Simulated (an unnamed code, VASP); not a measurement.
# MgS in VASP and in the unnamed code

```
Mg S
1.0
     3.95548    0.00000    0.00000
     0.00000    5.59390    0.00000
     0.00000    0.00000    3.95548
Mg S
2 2
Cartesian
  0.0000 0.0000 0.0000
  1.9777 2.7969 1.9777
  1.9777 1.3985 0.0000
  0.0000 4.1954 1.9777
```

The cell was built by a generator and needn't be a form met in nature.

Alike in both runs: functional LDA; k mesh 6 × 4 × 6; occupations gaussian, width 0.02 eV; no spin polarisation.

The unnamed code relaxed the structure, and its values are those at the end. VASP's run is a single point on that final structure, the one shown.

```csv
,VASP,unnamed code
version,VASP 6.6.1,unnamed code
potentials or method,"VASP PAW LDA potentials, release 64 (Mg, S)","scalar-relativistic, plane waves, PAW"
plane-wave cutoff (eV),520,420
valence electrons in the cell,16,32
```

```csv
,VASP,unnamed code,unnamed code less VASP
gap on the k mesh at the Fermi level (eV),3.38,3.36,-0.012
least direct gap on the mesh (eV),3.38,3.36,-0.012
pressure (GPa),-0.3,0.0,+0.34
```

The two sets of potentials don't hold the same shells in valence. The unnamed code warned: «pseudo_functional_mismatch».

A k mesh can miss the band edges. LDA gaps usually lie below the measured ones, often by a third to a half.

Cost of the runs:

|  | VASP | unnamed code |
| --- | --- | --- |
| wall time | not given | 6 s |
| run on | 1 core | 4 threads |
| processor | Intel Xeon Platinum 8488C (Sapphire Rapids) | Intel Xeon Platinum 8259CL (Skylake/Cascade Lake) |
| launch command | `mpirun -np 1 vasp_std > vasp.out` | `dft run input.yaml --threads 4 --pin off --max-ram 10240MiB --backend cpu --events-out ev --progress --plain --runs-dir out` |

Each time is that of a single run on a host shared with other jobs, which can slow it. The unnamed code's time covers its whole relaxation, of 2 steps. The unnamed code was a development build. These times show the scale of the cost.
